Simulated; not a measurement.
# rocksalt-structured LaSb: what the numbers say

**The experiment.** The Crystallography Open Database holds a cell as deposited of cubic LaSb (space group Fm-3m), temperature not stated (1990): a = 6.490 Å, 34.17 Å³/atom.

Method: PBE, scalar-relativistic; no spin polarisation; PAW, 420 eV, 10×10×10 k-mesh, Gaussian smearing of 0.05 eV. The datasets are the program's generated set soft_2.

The start was a prototype's sites filled with these elements; the Crystallography Open Database holds the compound in this structure.

The relaxed structure (symmetry read at 0.01 Å). The structure is cubic, space group Fm-3m (No. 225). Conventional cell: a = 6.549 Å, b = 6.549 Å, c = 6.549 Å, α = 90.00°, β = 90.00°, γ = 90.00°. La (site symmetry m-3m) is surrounded by 6 Sb at 3.27 Å. Sb (site symmetry m-3m) has 6 La at 3.27 Å as nearest neighbours. (Shells end 15 % past the nearest neighbour.)

Question: Should it be a metal or an insulator?

Answer: Formal charges La³⁺, Sb³⁻ balance and leave closed shells on every ion, yet the run finds no gap: the anions' valence bands overlap the cations' empty bands by 0.4 eV on the mesh. Semilocal functionals make gaps too small, by up to about 1 eV in such compounds, so the real crystal may have a narrow gap or be a semimetal.

Question: How ionic is it?

Answer: Bader charges against formal ones: La +1.49 (+3), Sb −1.49 (−3). The cations give up 50 % of the formal charge; Bader charges stay under formal ones because the anions' density reaches into the cations' basins, the more so the higher the formal charge and the softer the anion.

Question: How stiff is it, in energy terms?

Answer: B0·V0 = 52.0 GPa × 35.11 Å³ = 11.40 eV/atom sets the scale: near the minimum ΔE ≈ ½ B0 V0 x², with x = V/V0 − 1, and a pressure of 0.5 GPa squeezes the volume by about 1 %. At the ends of the curve: x = −5.5 % predicts 17.2 meV/atom and the run gives 19.0; x = +10.0 % predicts 57.1 meV/atom and the run gives 48.2. Compression costs more and expansion less than the parabola says, since the crystal stiffens as it shrinks; B0′ measures that.

All results together:

```
Volume                                                : 35.11 Å³/atom
Band gap                                              : zero (metallic)
Density of states at the Fermi level                  : 0.09 states/(eV·atom) (so small a value isn't resolved on this mesh)
Bader charges                                         : La 1.49; Sb -1.49 e
f electrons (orthogonalised atomic orbitals)          : La 0.18
Formation energy from the elements (0 K, uncorrected) : -1.28 eV/atom
Bulk modulus (Birch–Murnaghan)                        : 52 GPa
Pressure derivative B0′                               : 4.4
```

**Comparison.** The computed cell (6.549 Å, 35.11 Å³/atom) differs from the database's by +2.8 % in volume, about +0.9 % in length. PBE usually overestimates volumes by a few per cent.

For elements this heavy, spin–orbit coupling would shift levels and gaps; it isn't included here.

Timing: 8 of the runs behind this (PBE single point; inputs of 2 atoms) took 3.2 to 20 s of wall time each (median 4.4 s), on 2 threads of Arm Neoverse N1. Launch command: `dft run input.yaml --threads 2 --pin off --max-ram 3072MiB --backend cpu --events-out ev --progress --plain --runs-dir out`. The hosts were shared, so the times are rough. The program was a development build.
